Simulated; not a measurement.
All numbers below come from DFT PBE, scalar-relativistic, plane waves, PAW. Each cell gets a short relaxation within its symmetry: 420 eV, a coarse mesh through Γ, smearing of 0.2 eV, at most 16 steps to 0.08 eV/Å and 0.8 GPa. No spin polarisation. Energies are free energies per atom, good to about 0.1 eV/atom between metallic cells, end volumes are rough, and groups of ends are read at 0.1 Å.

Two trial cells of Si6Ge, not yet relaxed:

A.

Space group Pm-3m (No. 221). a = 4.688 Å, b = 4.688 Å, c = 4.688 Å, α = 90.00°, β = 90.00°, γ = 90.00°
```tsv
atom	site	symmetry	x	y	z
Si	6f	4m.m	0.2070	0.5000	0.5000
Ge	1a	m-3m	0.0000	0.0000	0.0000
```

B.

Space group P6/mmm (No. 191). a = 4.670 Å, b = 4.670 Å, c = 7.236 Å, α = 90.00°, β = 90.00°, γ = 120.00°
```tsv
atom	site	symmetry	x	y	z
Si	4h	3m.	0.3333	0.6667	0.3859
Si	2c	-6m2	0.3333	0.6667	0.0000
Ge	1a	6/mmm	0.0000	0.0000	0.0000
```

Problem. Compare their energies before and after the relaxation.

Solution. As given, B is lower by 1.35 eV/atom. Relaxed, B is lower by 0.68 eV/atom, so the order holds. A goes from Pm-3m at 14.7 Å³/atom to Pm-3m at 27.0 Å³/atom and gains 2.58 eV/atom. B goes from P6/mmm at 19.5 Å³/atom to P6/mmm at 18.6 Å³/atom and gains 1.90 eV/atom. The closest pair in A goes from Si–Si at 1.94 Å to Si–Si at 2.29 Å. The closest pair in B goes from Si–Si at 1.65 Å to Si–Si at 2.45 Å. At the end: counting Si atoms around Ge (those within 1.25 times the shortest such distance or 1.15 times the sum of covalent radii; the shortest distance is added where it is long for a bond), A has Ge 24 from 4.2 Å and B has Ge 6.

Of two of the runs behind this (PBE cell relaxation; inputs of 7 atoms), the shorter took 13 s of wall time and the longer 20 s, on one thread of Intel Xeon Platinum 8488C (Sapphire Rapids). Launch command: `dft run input.yaml --threads 1 --pin off --max-ram 2560MiB --backend cpu --events-out ev --progress --plain --runs-dir out`. The hosts were shared, and the program was a development build.
